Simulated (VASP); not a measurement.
## A VASP 6.6.1 single-point calculation on CsH

INCAR

```
ISMEAR = -1
ENCUT = 520
NSW = 0
LREAL = .FALSE.
PREC = Accurate
LWAVE = .FALSE.
LDAUTYPE = 2
EDIFF = 1E-7
ISIF = 2
GGA = PE
LDAUU = 4 4 4
IBRION = -1
LCHARG = .FALSE.
NELM = 75
NBANDS = 12
LDAU = .TRUE.
LDAUL = 2 2 2
SIGMA = 0.02
LASPH = .TRUE.
```

KPOINTS

```
KPOINTS created by Atomic Simulation Environment
0
Gamma
6 6 6
0 0 0
```

POSCAR

```
Cs H
 1.0000000000000000
     3.8378749865000001    0.0247850844000000    0.0247850844000000
     0.0247850844000000    3.8378749865000001    0.0247850844000000
     0.0247850844000000    0.0247850844000000    3.8378749865000001
 Cs  H
   1   1
Cartesian
  0.0000000000000000  0.0000000000000000  0.0000000000000000
  1.9437225776499996  1.9437225776499996  1.9437225776499998
```

The recommended PBE PAW datasets give the neutral cell 10 valence electrons.

Command

```
mpirun -np 1 vasp_std
```

OSZICAR

```
N       E                     dE             d eps       ncg     rms          rms(c)
DAV:   1     0.428318926478E+02    0.42832E+02   -0.41954E+03   768   0.692E+02
DAV:   2    -0.205129898663E+01   -0.44883E+02   -0.42020E+02   964   0.116E+02
DAV:   3    -0.514538311687E+01   -0.30941E+01   -0.30892E+01   900   0.324E+01
DAV:   4    -0.516544849878E+01   -0.20065E-01   -0.20064E-01   924   0.308E+00
DAV:   5    -0.516551573289E+01   -0.67234E-04   -0.67234E-04   924   0.186E-01    0.357E+00
DAV:   6    -0.450579820234E+01    0.65972E+00   -0.63257E-01   872   0.284E+00    0.148E+00
DAV:   7    -0.435743308826E+01    0.14837E+00   -0.62943E-01   868   0.277E+00    0.616E-01
DAV:   8    -0.437710425289E+01   -0.19671E-01   -0.66367E-02   820   0.994E-01    0.396E-01
DAV:   9    -0.436905706319E+01    0.80472E-02   -0.13727E-02   864   0.430E-01    0.624E-02
DAV:  10    -0.436911794562E+01   -0.60882E-04   -0.14056E-03   896   0.148E-01    0.203E-02
DAV:  11    -0.436912465874E+01   -0.67131E-05   -0.23288E-05   948   0.257E-02    0.114E-02
DAV:  12    -0.436912945741E+01   -0.47987E-05   -0.65494E-06   932   0.110E-02    0.962E-03
DAV:  13    -0.436912942485E+01    0.32560E-07   -0.37293E-06   844   0.676E-03    0.193E-03
DAV:  14    -0.436912958200E+01   -0.15714E-06   -0.20299E-07   928   0.210E-03    0.774E-04
DAV:  15    -0.436912969941E+01   -0.11741E-06   -0.42622E-08   792   0.109E-03    0.426E-04
DAV:  16    -0.436912969692E+01    0.24916E-08   -0.73941E-09   444   0.254E-04
   1 F= -.43691297E+01 E0= -.43691297E+01  d E =-.359048E-11
```

It converged. Results: gap between bands v and c on the k mesh 2.69 eV; least direct gap on the k mesh 2.96 eV; pressure 0.7 GPa. Band v is the last that the valence electrons fill when counted band by band, and c is the next.

Find the fault in these files.

Wrong count of Hubbard values. On sound settings PBE gives a gap of 2.60 eV on its mesh and a pressure of 0.2 GPa for the intended cell. This run's energy (σ→0) differs from it by 39 meV an atom.

Cost: the VASP run behind this (2 atoms in its input) needed 19 s of wall time on one MPI rank of Intel Xeon Platinum 8488C. The host was shared, so the time is rough.
